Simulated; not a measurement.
**NbC (Fm-3m): comparison of functionals at one structure in Python**

How far apart do the functionals lie for NbC (Fm-3m) at one structure? A script is to give a comparison of functionals at one structure; the system is NbC (Fm-3m).

All numbers are computed with an electronic-structure code, driven from Python. The levels of theory stand in the script.

### 1 The system

The structure is cubic, space group Fm-3m (No. 225). The conventional cell has a = 4.469 Å, b = 4.469 Å, c = 4.469 Å, α = 90.00°, β = 90.00°, γ = 90.00°. Around Nb (site symmetry m-3m) lie 6 C at 2.23 Å. C (site symmetry m-3m) has 6 Nb at 2.23 Å as nearest neighbours.

POSCAR, read by the script:

```text
NbC
1.0
   0.00000000    2.23455000    2.23455000
   2.23455000    0.00000000    2.23455000
   2.23455000    2.23455000    0.00000000
Nb C
1 1
Direct
   0.00000000    0.00000000    0.00000000
   0.50000000    0.50000000    0.50000000
```

### 2 The script

run_xc.py reads:

```python
"""Functional comparison for NbC (totals differ with the potentials too)."""

import warnings

import dft as az
from ase.io import read
import pandas as pd

warnings.simplefilter("ignore", az.DeckWarning)

atoms = read("POSCAR", format="vasp")
xtal = az.Crystal.from_ase(atoms)

job = (
    xtal.calculation()
    .basis(550)
    .kpoints(density=5.1)
    .occupations(az.OccupationsMethod.COLD, width=0.05)
    .stress()
)

rows = []
for value in ["revpbe", "r2scan", "blyp", "pbesol"]:
    r = job.functional(value).run(threads=1, backend="cpu").report
    rows.append((value, r["free_energy_ev"] / len(r["lattice"]["sites"]), r["n_iterations"], sum(r["stress_gpa"][i][i] for i in range(3)) / 3, r["n_kpoints"]))

table = pd.DataFrame(rows, columns=["functional", "F/atom (eV)", "iterations", "P (GPa)", "k-points"])
print(table.round(5).to_string(index=False))
```

### 3 What the engine is handed

The package turns the script's settings into the engine's input (first run):

```yaml
crystal:
  lattice:
    - [0.0, 2.23455, 2.23455]
    - [2.23455, 0.0, 2.23455]
    - [2.23455, 2.23455, 0.0]
  atoms:
    - { symbol: Nb, position: [0.0, 0.0, 0.0] }
    - { symbol: C, position: [0.5, 0.5, 0.5] }
basis:
  ecutwfc: 550.0
kpoints:
  mp_grid:
    kspacing: 0.19607843137254904
hamiltonian:
  xc: revpbe
scf:
  occupations:
    method: cold
    width: 0.05
output:
  stress: true
```

### 4 Launch

Command:

```console
$ python run_xc.py
```

The program printed:

```text
functional  F/atom (eV)  iterations  P (GPa)  k-points
    revpbe  -2405.05891           5  5.97053        84
    r2scan  -2408.28670           6  2.64012        84
      blyp  -2408.90998           6 13.91551        84
    pbesol  -2371.69341           5 -4.09155        84
```

Run time: 11 s. Hardware: 1 thread of Arm Neoverse V1, shared host; peak memory 0.53 GiB.

### 5 What changed from run to run

The engine's inputs for the other runs:

Run 2, against run 1:

```diff
@@ -15 +15 @@
-  xc: revpbe
+  xc: r2scan
```

Run 3, against run 1:

```diff
@@ -15 +15 @@
-  xc: revpbe
+  xc: blyp
```

Run 4, against run 1:

```diff
@@ -15 +15 @@
-  xc: revpbe
+  xc: pbesol
```

### 6 The engine's runs

The 4 runs, in the order started:

| run | functional | energy (eV/atom) | pressure (GPa) | SCF cycles | CPU time (s) |
| --- | --- | --- | --- | --- | --- |
| 1 | revpbe | -2405.0589 | 5.97 | 5 | 1.9 |
| 2 | r2scan | -2408.2867 | 2.64 | 6 | 3.5 |
| 3 | blyp | -2408.9100 | 13.92 | 6 | 1.8 |
| 4 | pbesol | -2371.6934 | -4.09 | 5 | 1.7 |

Energies are free energies F = E - TS of the smeared occupations. Totals under unlike functionals or potentials can't be compared directly.

### 7 Results

```
             quantity                             value
        runs compared                                 4
pressure at this cell  -4.1 (pbesol) to 13.9 GPa (blyp)
```

From lowest to highest: PBEsol (-4.1 GPa), r2SCAN (2.6 GPa), revPBE (6.0 GPa) and BLYP (13.9 GPa). At a fixed cell a lower pressure usually means a smaller equilibrium volume, so PBEsol prefers the smallest cell and BLYP the largest. What to keep in mind:
- The run is spin-unpolarised.
- Pressure is positive in compression.
- Total energies of different functionals can't be compared; pressures, moments and gaps at this one structure can.
